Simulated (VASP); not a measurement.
## A VASP 6.6.1 single-point calculation on BAs

INCAR

```
PREC = Accurate
LASPH = .TRUE.
EDIFF = 1E-7
IBRION = -1
NELM = 63
ENCUT = 520
ISIF = 2
NBANDS = 11
NSW = 0
LCHARG = .FALSE.
LREAL = .FALSE.
SIGMA = 0.2
GGA = PE
ISMEAR = -5
LWAVE = .FALSE.
```

KPOINTS

```
KPOINTS created by Atomic Simulation Environment
0
Gamma
10 10 10
0 0 0
```

POSCAR

```
B  As
 1.0000000000000000
    -0.0343233001250001    2.3918676037750002    2.3918676037753590
     2.3918676037750002   -0.0343233001250001    2.3918676037753590
     2.3575443036000001    2.3575443036000001   -0.0000000000492827
 B   As
   1   1
Cartesian
 -0.0000000000000580 -0.0000000000000580 -0.0055508510995682
  1.1787721518125580  1.1787721518125580  1.2014846529749272
```

The recommended PBE PAW datasets give the neutral cell 8 valence electrons.

Command

```
mpirun -np 1 vasp_std
```

OSZICAR

```
N       E                     dE             d eps       ncg     rms          rms(c)
DAV:   1     0.118331389393E+02    0.11833E+02   -0.37970E+03  3770   0.641E+02
DAV:   2    -0.113318055917E+02   -0.23165E+02   -0.22418E+02  4900   0.104E+02
DAV:   3    -0.120284421395E+02   -0.69664E+00   -0.69509E+00  4691   0.166E+01
DAV:   4    -0.120302941018E+02   -0.18520E-02   -0.18519E-02  4185   0.974E-01
DAV:   5    -0.120302969731E+02   -0.28713E-05   -0.28713E-05  4481   0.412E-02    0.491E+00
DAV:   6    -0.114630163281E+02    0.56728E+00   -0.15732E+00  4020   0.509E+00    0.238E+00
DAV:   7    -0.114042661346E+02    0.58750E-01   -0.19052E-01  4424   0.214E+00    0.982E-01
DAV:   8    -0.113975250592E+02    0.67411E-02   -0.20254E-02  4329   0.809E-01    0.986E-02
DAV:   9    -0.113978337468E+02   -0.30869E-03   -0.78975E-04  4299   0.163E-01    0.578E-02
DAV:  10    -0.113979848369E+02   -0.15109E-03   -0.18845E-04  3990   0.840E-02    0.117E-02
DAV:  11    -0.113979907117E+02   -0.58748E-05   -0.54376E-06  4623   0.158E-02    0.984E-03
DAV:  12    -0.113979910817E+02   -0.37004E-06   -0.24030E-06  3981   0.896E-03    0.264E-03
DAV:  13    -0.113979911286E+02   -0.46899E-07   -0.73797E-08  3961   0.179E-03
   1 F= -.11397991E+02 E0= -.11397991E+02  d E =0.000000E+00
```

Standard output (part)

```
POSCAR found type information on POSCAR B As
 POSCAR found :  2 types and       2 ions
 LDA part: xc-table for (Slater+PW92), standard interpolation
 POSCAR, INCAR and KPOINTS ok, starting setup
 WAVECAR not read
 entering main loop
```

From OUTCAR

```
k-points           NKPTS =    171   k-points in BZ     NKDIM =    171   number of bands    NBANDS=     11

   NELECT =       8.0000    total number of electrons

   dimension x,y,z NGX =    28 NGY =   28 NGZ =   28
   dimension x,y,z NGXF=    56 NGYF=   56 NGZF=   56

  energy-cutoff  :      520.00
  volume of cell :       27.36
      direct lattice vectors                 reciprocal lattice vectors
    -0.034323300  2.391867604  2.391867604    -0.206084360  0.206084360  0.209041671
     2.391867604 -0.034323300  2.391867604     0.206084360 -0.206084360  0.209041671
     2.357544304  2.357544304 -0.000000000     0.212085092  0.212085092 -0.209041671

 k-points in reciprocal lattice and weights: KPOINTS created by Atomic Simulation Env
   0.00000000  0.00000000  0.00000000       0.001
   0.10000000  0.00000000 -0.00000000       0.004
   0.20000000  0.00000000 -0.00000000       0.004
   0.30000000  0.00000000  0.00000000       0.004
   0.40000000  0.00000000 -0.00000000       0.004
   0.50000000  0.00000000  0.00000000       0.002
   0.10000000  0.10000000 -0.00000000       0.002
   0.20000000  0.10000000 -0.00000000       0.004
   ...

 E-fermi :   6.2921

 k-point     1 :       0.0000    0.0000    0.0000
  band No.  band energies     occupation
      1      -9.2838      2.00000
      2       5.9801      2.00000
      3       6.0710      2.00000
      4       6.1917      2.00000
      5       9.1320      0.00000
      6       9.2648      0.00000
      7       9.5825      0.00000
      8      10.8118      0.00000
      9      15.6603      0.00000
     10      19.0125      0.00000
     11      19.0297      0.00000

 k-point     2 :       0.1000    0.0000   -0.0000
  band No.  band energies     occupation
      1      -9.1242      2.00000
      2       4.5708      2.00000
      3       5.7586      2.00000
      4       5.9029      2.00000
      5       9.4320      0.00000
      6       9.7418      0.00000
      7       9.9551      0.00000
      8      11.5439      0.00000
      9      16.2596      0.00000
     10      17.9439      0.00000
     11      18.0777      0.00000

 k-point     3 :       0.2000    0.0000   -0.0000
  band No.  band energies     occupation
      1      -8.6542      2.00000
      2       2.2141      2.00000
      3       5.2188      2.00000
      4       5.3417      2.00000
      5       9.3958      0.00000
      6      10.3817      0.00000
      7      10.6324      0.00000
      8      13.1764      0.00000
      9      17.1099      0.00000
     10      17.3680      0.00000
     11      17.4451      0.00000

 k-point     4 :       0.3000    0.0000    0.0000
  band No.  band energies     occupation
      1      -7.9115      2.00000
      2      -0.0388      2.00000
      3       4.7413      2.00000
      4       4.8373      2.00000
      5       9.1614      0.00000
      6      10.8138      0.00000
      7      11.0204      0.00000
      8      14.4892      0.00000
      9      17.3287      0.00000
     10      17.6791      0.00000
     11      17.9285      0.00000

 k-point     5 :       0.4000    0.0000   -0.0000
  band No.  band energies     occupation
      1      -7.0317      2.00000
      2      -1.8631      2.00000
      3       4.4351      2.00000
      4       4.5104      2.00000
      5       8.9903      0.00000
      6      10.8792      0.00000
      7      11.0593      0.00000
      8      14.9813      0.00000
      9      18.0464      0.00000
     10      19.0097      0.00000
     11      19.4352      0.00000

 ...

  Total        0.5059081      0.5059081      0.4809329      0.7490107     -0.0000000     -0.0000000
  in kB       29.6230814     29.6230814     28.1606802     43.8577803     -0.0000000     -0.0000000
  external PRESSURE =      29.1356143 kB  Pullay stress =       0.0000000 kB

 POSITION                                       TOTAL-FORCE (eV/Angst)
 -----------------------------------------------------------------------------------
      2.35754      2.35754      4.77818        -0.000000     -0.000000     -0.029487
      1.17877      1.17877      1.20148         0.000000      0.000000      0.029487
 -----------------------------------------------------------------------------------
    total drift:                               -0.000000     -0.000000      0.000247

  FREE ENERGIE OF THE ION-ELECTRON SYSTEM (eV)
  ---------------------------------------------------
  free  energy   TOTEN  =       -11.3979911286 eV

  energy  without entropy=      -11.3979911286  energy(sigma->0) =      -11.39799113
```

It converged. Results: gap between bands v and c on the k mesh 1.00 eV; least direct gap on the k mesh 2.94 eV; pressure 2.9 GPa; largest force 0.03 eV/Å. Band v is the last that the valence electrons fill when counted band by band, and c is the next.

On sound settings PBE gives a gap of 1.00 eV on its mesh and a pressure of 2.9 GPa for the intended cell.

The run took about 22 s on one core of a shared host (Intel Xeon 6975P-C) and held 0.2 GiB at most.
